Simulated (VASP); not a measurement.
# AlAs in VASP: one cell, several levels of theory

Aim: gap, levels, forces and stress of AlAs built on the zincblende prototype, under -3.0 % strain along z alone at fixed geometry. Runs: PBE, r2SCAN.

Code: VASP 6.6.1. PAW datasets, plane waves. Computed at 0 K without zero-point motion; spin polarisation is off.

## 1. The structure to begin with

The cell comes from an earlier relaxation with r2SCAN in another program, then strained, with the atoms relaxed again.

Space group I-4m2 (No. 119), tetragonal; conventional cell a = 4.015 Å, c = 5.508 Å, 22.19 Å³ an atom. Al has 4 As at 2.43 Å; As has 4 Al at 2.43 Å.

Coordinates:

Space group I-4m2 (No. 119). a = 4.015 Å, b = 4.015 Å, c = 5.508 Å, α = 90.00°, β = 90.00°, γ = 90.00°
| atom | site | symmetry | x | y | z |
| --- | --- | --- | --- | --- | --- |
| Al | 2a | -4m2 | 0.0000 | 0.0000 | 0.0000 |
| As | 2c | -4m2 | 0.0000 | 0.5000 | 0.2500 |

## 2. Single point with PBE

Input file INCAR:

```
ENCUT = 520.000000
SIGMA = 0.020000
EDIFF = 1.00e-07
GGA = PE
PREC = Accurate
IBRION = -1
ISIF = 2
ISMEAR = -1
NBANDS = 11
NELM = 120
NSW = 0
LASPH = .TRUE.
LCHARG = .FALSE.
LWAVE = .FALSE.
LREAL = .FALSE.
```

Input file KPOINTS:

```
KPOINTS created by Atomic Simulation Environment
0
Gamma
8 8 8
0 0 0
```

Input file KPOINTS_OPT:

```
special points
6
Reciprocal
0.0000000000 0.0000000000 0.0000000000 1
-0.5000000000 -0.5000000000 0.0000000000 1
-0.3750000000 -0.3750000000 0.2500000000 1
-0.3750000000 0.0000000000 0.3750000000 1
0.0000000000 0.0000000000 0.5000000000 1
-0.5000000000 -0.2500000000 0.2500000000 1
```

Input file POSCAR:

```
Al As
 1.0000000000000000
     0.0000000000000000    2.8389246376999999    2.7537568984999998
     2.8389246376999999    0.0000000000000000    2.7537568984999998
     2.8389246376999999    2.8389246376999999    0.0000000000000000
 Al  As
   1   1
Cartesian
  0.0000000000000000  0.0000000000000000  0.0000000000000000
  1.4194623188500000  1.4194623188500000  1.3768784492499999
```

Potentials: the recommended PBE PAW datasets, 8 valence electrons in the neutral cell.

Run with:

```console
mpirun -np 1 vasp_std
```

Printed to the terminal (iteration lines stand in OSZICAR):

```text
POSCAR found type information on POSCAR AlAs
 POSCAR found :  2 types and       2 ions
 LDA part: xc-table for (Slater+PW92), standard interpolation
 POSCAR, INCAR and KPOINTS ok, starting setup
 FFT: planning ... GRIDC
 FFT: planning ... GRID_SOFT
 FFT: planning ... GRID
 WAVECAR not read
 entering main loop
 Start KPOINTS_OPT (optional k-point list driver)
k-point batch [1-6\6]
```

OSZICAR:

```text
N       E                     dE             d eps       ncg     rms          rms(c)
DAV:   1     0.138552629091E+02    0.13855E+02   -0.29555E+03  1298   0.546E+02
DAV:   2    -0.861011131751E+01   -0.22465E+02   -0.21434E+02  1639   0.884E+01
DAV:   3    -0.956836387097E+01   -0.95825E+00   -0.95664E+00  1649   0.183E+01
DAV:   4    -0.957567592527E+01   -0.73121E-02   -0.73114E-02  1519   0.188E+00
DAV:   5    -0.957581797765E+01   -0.14205E-03   -0.14205E-03  1607   0.256E-01    0.329E+00
DAV:   6    -0.938206307639E+01    0.19375E+00   -0.32854E-01  1436   0.210E+00    0.191E+00
DAV:   7    -0.934642373837E+01    0.35639E-01   -0.17309E-01  1487   0.164E+00    0.686E-01
DAV:   8    -0.934696995263E+01   -0.54621E-03   -0.11199E-02  1445   0.501E-01    0.106E-01
DAV:   9    -0.934708805196E+01   -0.11810E-03   -0.39870E-04  1583   0.116E-01    0.586E-02
DAV:  10    -0.934720796896E+01   -0.11992E-03   -0.15804E-04  1446   0.678E-02    0.676E-03
DAV:  11    -0.934721167420E+01   -0.37052E-05   -0.18133E-05  1574   0.188E-02    0.607E-03
DAV:  12    -0.934721145994E+01    0.21426E-06   -0.20829E-06  1512   0.680E-03    0.167E-03
DAV:  13    -0.934721163016E+01   -0.17022E-06   -0.14357E-07  1560   0.205E-03    0.156E-03
DAV:  14    -0.934721163017E+01   -0.10573E-10   -0.34363E-08   813   0.799E-04
   1 F= -.93472116E+01 E0= -.93472116E+01  d E =-.214543E-10
       N       E                     dE             ncg
DAV:   1     0.954413160344E+03   -0.14861E+04      132
DAV:   2     0.817978248236E+03   -0.13643E+03      178
DAV:   3     0.811119148342E+03   -0.68591E+01      175
DAV:   4     0.811066097784E+03   -0.53051E-01      162
DAV:   5     0.811065212947E+03   -0.88484E-03      161
DAV:   6     0.811065186751E+03   -0.26195E-04      170
DAV:   7     0.811065185822E+03   -0.92961E-06      164
DAV:   8     0.811065185790E+03   -0.32232E-07      154
```

The lines after F= are the extra pass for the points of KPOINTS_OPT, at fixed density; their E is not a total energy.

OUTCAR, selected sections:

```text
k-points           NKPTS =     59   k-points in BZ     NKDIM =     59   number of bands    NBANDS=     11

   NELECT =       8.0000    total number of electrons

   dimension x,y,z NGX =    30 NGY =   30 NGZ =   30
   dimension x,y,z NGXF=    60 NGYF=   60 NGZF=   60

  energy-cutoff  :      520.00
  volume of cell :       44.39
      direct lattice vectors                 reciprocal lattice vectors
     0.000000000  2.838924638  2.753756898    -0.176123027  0.176123027  0.181570131
     2.838924638  0.000000000  2.753756898     0.176123027 -0.176123027  0.181570131
     2.838924638  2.838924638  0.000000000     0.176123027  0.176123027 -0.181570131

 k-points in reciprocal lattice and weights: KPOINTS created by Atomic Simulation Env
   0.00000000  0.00000000  0.00000000       0.002
   0.12500000  0.00000000  0.00000000       0.016
   0.25000000  0.00000000  0.00000000       0.016
   0.37500000 -0.00000000  0.00000000       0.016
   0.50000000  0.00000000  0.00000000       0.008
   0.12500000  0.12500000  0.00000000       0.004
   0.25000000  0.12500000  0.00000000       0.016
   0.37500000  0.12500000  0.00000000       0.016
[... 51 more k-points ...]

 E-fermi :   4.5322

 k-point     1 :       0.0000    0.0000    0.0000
  band No.  band energies     occupation
      1      -7.9114      2.00000
      2       4.0275      2.00000
      3       4.0275      2.00000
      4       4.1710      2.00000
      5       6.3007      0.00000
      6       8.3711      0.00000
      7       8.4184      0.00000
      8       8.4184      0.00000
      9      12.8495      0.00000
     10      13.0617      0.00000
     11      13.3888      0.00000

 k-point     2 :       0.1250    0.0000    0.0000
  band No.  band energies     occupation
      1      -7.7540      2.00000
      2       2.6449      2.00000
      3       3.8483      2.00000
      4       3.9743      2.00000
      5       7.0050      0.00000
      6       8.6500      0.00000
      7       8.6969      0.00000
      8       8.8758      0.00000
      9      12.3061      0.00000
     10      12.6979      0.00000
     11      13.7864      0.00000

 k-point     3 :       0.2500    0.0000    0.0000
  band No.  band energies     occupation
      1      -7.3162      2.00000
      2       0.6506      2.00000
      3       3.4959      2.00000
      4       3.6769      2.00000
      5       6.7737      0.00000
      6       8.9651      0.00000
      7       9.0842      0.00000
      8      10.6618      0.00000
      9      12.3649      0.00000
     10      12.4561      0.00000
     11      13.5811      0.00000

 k-point     4 :       0.3750   -0.0000    0.0000
  band No.  band energies     occupation
      1      -6.7463      2.00000
      2      -0.9370      2.00000
      3       3.2145      2.00000
      4       3.4416      2.00000
      5       6.4126      0.00000
      6       8.7776      0.00000
      7       9.0276      0.00000
      8      11.8675      0.00000
      9      13.5783      0.00000
     10      13.8322      0.00000
     11      14.0681      0.00000

 k-point     5 :       0.5000    0.0000    0.0000
  band No.  band energies     occupation
      1      -6.4391      2.00000
      2      -1.5931      2.00000
      3       3.1121      2.00000
      4       3.3565      2.00000
      5       6.2781      0.00000
      6       8.6449      0.00000
      7       8.9216      0.00000
      8      11.8739      0.00000
      9      15.2807      0.00000
     10      15.7313      0.00000
     11      15.8811      0.00000

 k-point     6 :       0.1250    0.1250    0.0000
  band No.  band energies     occupation
      1      -7.6936      2.00000
      2       2.7814      2.00000
      3       3.4947      2.00000
      4       3.4947      2.00000
      5       7.6493      0.00000
      6       7.7579      0.00000
      7       9.2479      0.00000
      8       9.2479      0.00000
      9      11.8000      0.00000
     10      13.1389      0.00000
     11      14.2449      0.00000

 k-point     7 :       0.2500    0.1250    0.0000
  band No.  band energies     occupation
      1      -7.3403      2.00000
      2       1.1894      2.00000
      3       3.0798      2.00000
      4       3.2311      2.00000
      5       7.3967      0.00000
      6       8.3024      0.00000
      7       9.8152      0.00000
      8       9.8707      0.00000
      9      11.8862      0.00000
     10      13.3253      0.00000
     11      14.7989      0.00000

 k-point     8 :       0.3750    0.1250    0.0000
  band No.  band energies     occupation
      1      -6.7973      2.00000
      2      -0.4462      2.00000
      3       2.8188      2.00000
      4       2.8323      2.00000
      5       7.1088      0.00000
      6       8.8179      0.00000
      7       9.6733      0.00000
      8      10.2297      0.00000
      9      13.3766      0.00000
     10      14.5623      0.00000
     11      14.7654      0.00000

 k-point     9 :       0.5000    0.1250    0.0000
  band No.  band energies     occupation
      1      -6.3678      2.00000
      2      -1.4024      2.00000
      3       2.4626      2.00000
      4       2.8301      2.00000
      5       6.9557      0.00000
      6       8.7345      0.00000
      7       9.3111      0.00000
      8      11.8296      0.00000
      9      13.5803      0.00000
     10      15.7024      0.00000
     11      16.0322      0.00000

 k-point    10 :      -0.3750    0.1250    0.0000
  band No.  band energies     occupation
      1      -6.4894      2.00000
      2      -1.1629      2.00000
      3       2.3175      2.00000
      4       3.0668      2.00000
      5       7.0783      0.00000
      6       8.8194      0.00000
      7       9.1428      0.00000
      8      12.2345      0.00000
      9      13.3300      0.00000
     10      14.0753      0.00000
     11      15.5398      0.00000

 k-point    11 :      -0.2500    0.1250    0.0000
  band No.  band energies     occupation
      1      -7.0177      2.00000
      2       0.0867      2.00000
      3       2.4729      2.00000
      4       3.4634      2.00000
      5       7.4274      0.00000
      6       9.0764      0.00000
      7       9.1116      0.00000
      8      10.7024      0.00000
      9      11.6721      0.00000
     10      13.9341      0.00000
     11      15.2118      0.00000

 k-point    12 :      -0.1250    0.1250    0.0000
  band No.  band energies     occupation
      1      -7.5085      2.00000
      2       1.6265      2.00000
      3       3.0792      2.00000
      4       3.8253      2.00000
      5       7.6120      0.00000
      6       8.6693      0.00000
      7       8.8036      0.00000
      8       9.8673      0.00000
      9      11.4289      0.00000
     10      12.7313      0.00000
     11      14.8918      0.00000

 k-point    13 :       0.2500    0.2500    0.0000
  band No.  band energies     occupation
      1      -7.0828      2.00000
      2       0.9421      2.00000
      3       2.5972      2.00000
      4       2.5972      2.00000
      5       6.5610      0.00000
      6       7.8996      0.00000
      7      11.0016      0.00000
      8      11.0016      0.00000
      9      11.8624      0.00000
     10      14.0058      0.00000
     11      16.6654      0.00000

 k-point    14 :       0.3750    0.2500    0.0000
  band No.  band energies     occupation
      1      -6.6178      2.00000
      2      -0.1358      2.00000
      3       2.0379      2.00000
      4       2.3048      2.00000
      5       6.4903      0.00000
      6       7.7611      0.00000
      7      10.8965      0.00000
      8      11.3666      0.00000
      9      14.0056      0.00000
     10      15.1145      0.00000
     11      16.6944      0.00000

 k-point    15 :       0.5000    0.2500    0.0000
  band No.  band energies     occupation
      1      -6.1705      2.00000
      2      -1.0125      2.00000
      3       1.3426      2.00000
      4       2.2910      2.00000
      5       6.5141      0.00000
      6       9.1032      0.00000
      7      10.6025      0.00000
      8      10.9805      0.00000
      9      14.6747      0.00000
     10      15.6568      0.00000
     11      17.3078      0.00000

 k-point    16 :      -0.3750    0.2500    0.0000
  band No.  band energies     occupation
      1      -6.1289      2.00000
      2      -1.0875      2.00000
      3       0.9537      2.00000
      4       2.5571      2.00000
      5       6.7853      0.00000
      6      10.0926      0.00000
      7      10.5744      0.00000
      8      11.5482      0.00000
      9      12.7877      0.00000
     10      13.2159      0.00000
     11      17.1176      0.00000

[... the tables of k-points 17 to 59 left out ...]

  Total        1.1111372      1.1111372      1.5267853      0.0000000      0.0000000      0.0000000
  in kB       40.1065185     40.1065185     55.1093433      0.0000000      0.0000000      0.0000000
  external PRESSURE =      45.1074601 kB  Pullay stress =       0.0000000 kB

 POSITION                                       TOTAL-FORCE (eV/Angst)
 -----------------------------------------------------------------------------------
      0.00000      0.00000      0.00000        -0.000000     -0.000000      0.000000
      1.41946      1.41946      1.37688         0.000000      0.000000      0.000000
 -----------------------------------------------------------------------------------
    total drift:                               -0.000000     -0.000000     -0.000000

  FREE ENERGIE OF THE ION-ELECTRON SYSTEM (eV)
  ---------------------------------------------------
  free  energy   TOTEN  =        -9.3472116302 eV

  energy  without entropy=       -9.3472116301  energy(sigma->0) =       -9.34721163
```

Wall time 26 s (1 MPI rank of Intel Xeon Platinum 8488C, shared host); peak memory 0.2 GiB.

The levels at the points of KPOINTS_OPT are read from vasprun.xml.

Near the gap, in eV above the top of the last filled band v; c is the band after it:

```
point    v−1      v     c   c+1
    Γ  -0.14   0.00  2.13  4.20
    X  -2.46  -2.46  1.20  2.01
    U  -3.59  -2.08  1.98  4.68
    K  -3.60  -1.87  2.21  5.05
    L  -1.06  -0.81  2.11  4.47
    W  -3.35  -2.99  4.13  5.48
```

Gap with PBE: 1.20 eV, valence top at Γ, conduction bottom at X. Least direct gap: 2.13 eV. Pressure: 4.51 GPa; the forces vanish within 0.01 eV/Å.

[end of part 1 of 2]
